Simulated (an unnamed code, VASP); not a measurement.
**Two plane-wave programs on TiTe**

INCAR

```
ALGO = Normal ; EDIFF = 1E-6
ENCUT = 520 ; ISIF = 2
ISMEAR = -1 ; LASPH = True
LCHARG = True ; LDAU = True
LDAUJ = 0 0 ; LDAUL = 2 -1
LDAUPRINT = 1 ; LDAUTYPE = 2
LDAUU = 4 0 ; LELF = True
LMAXMIX = 4 ; LMIXTAU = True
LREAL = False ; LVHAR = True
LWAVE = False ; METAGGA = R2SCAN
NELM = 100 ; PREC = Accurate
SIGMA = 0.05
```

KPOINTS

```
k-points
0
Gamma
  8 8 8
```

POSCAR

```
TiTe
1.0
    0.0000000000      3.0500668100      3.0500668100
    3.0500668100      0.0000000000      3.0500668100
    3.0500668100      3.0500668100      0.0000000000
Ti Te
1 1
Direct
    0.5000000000      0.5000000000      0.5000000000
    0.0000000000      0.0000000000      0.0000000000
```

Contents of input.yaml:

```yaml
crystal:
  lattice:
    - [0.0, 3.05006681, 3.05006681]
    - [3.05006681, 0.0, 3.05006681]
    - [3.05006681, 3.05006681, 0.0]
  atoms:
    - { symbol: Ti, position: [0.5, 0.5, 0.5] }
    - { symbol: Te, position: [0.0, 0.0, 0.0] }
hamiltonian:
  xc: r2scan
  pseudopotentials: { kind: paw }
  hubbard: { sites: [{ species: Ti, l: d, u_eff: 4.0 }] }
kpoints:
  mp_grid: { grid: [8, 8, 8] }
scf:
  occupations: { method: fermi_dirac, width: 0.05 }
output:
  forces: true
  stress: true
  eigenvalues: true
  write_density: true
  write_potential: true
  elf: true
  volumetric_format: npy
```

The cell comes from a database or a generator and needn't be the stable form of this composition.

Alike in both runs: task single point; functional r2SCAN; k mesh 8 × 8 × 8; occupations fermi-dirac, width 0.05 eV; no spin polarisation; Hubbard terms Ti d U = 4 eV.

|  | VASP | unnamed code |
| --- | --- | --- |
| version | VASP 6.6.1 | unnamed code |
| potentials or method | VASP PAW PBE potentials, release 64 (Ti_sv, Te) | unnamed-code PAW |
| plane-wave cutoff (eV) | 520 | 500 |
| valence electrons in the cell | 18 | 28 |

VASP gave:

| Item | Value |
| --- | --- |
| gap on the k mesh at the Fermi level (eV) | none |
| pressure (GPa) | -9.5 |

Which values does the unnamed code return?

gap on the k mesh at the Fermi level (eV): none; pressure (GPa): -8.1.

The programs project onto different local orbitals, so the same U acts differently. A gap of «none» marks a metal or a gap that the smearing closes. The two sets of potentials don't hold the same shells in valence.

Caveats: U without spin polarisation on a metal has little footing; the U is typed as a test and isn't derived for this compound; the PAW data sets were made with another functional, which shifts forces and pressure a little (VASP); the PAW data sets come from PBE, with cores solved anew for the run's functional, which leaves a small shift of forces and pressure (unnamed code). Spin-orbit coupling is left out, which matters for the levels of Te.

Run times:

- unnamed code: 5.9 s of wall time on 2 threads of an Arm Neoverse V1, started by `dft run input.yaml --threads 2 --pin off --max-ram 5632MiB --backend cpu --events-out ev --progress --plain --runs-dir out`.

Each run was timed once on a shared host, so it is rough. A run may also have computed things that aren't shown. The unnamed code was a development build. These times show the scale of the cost.
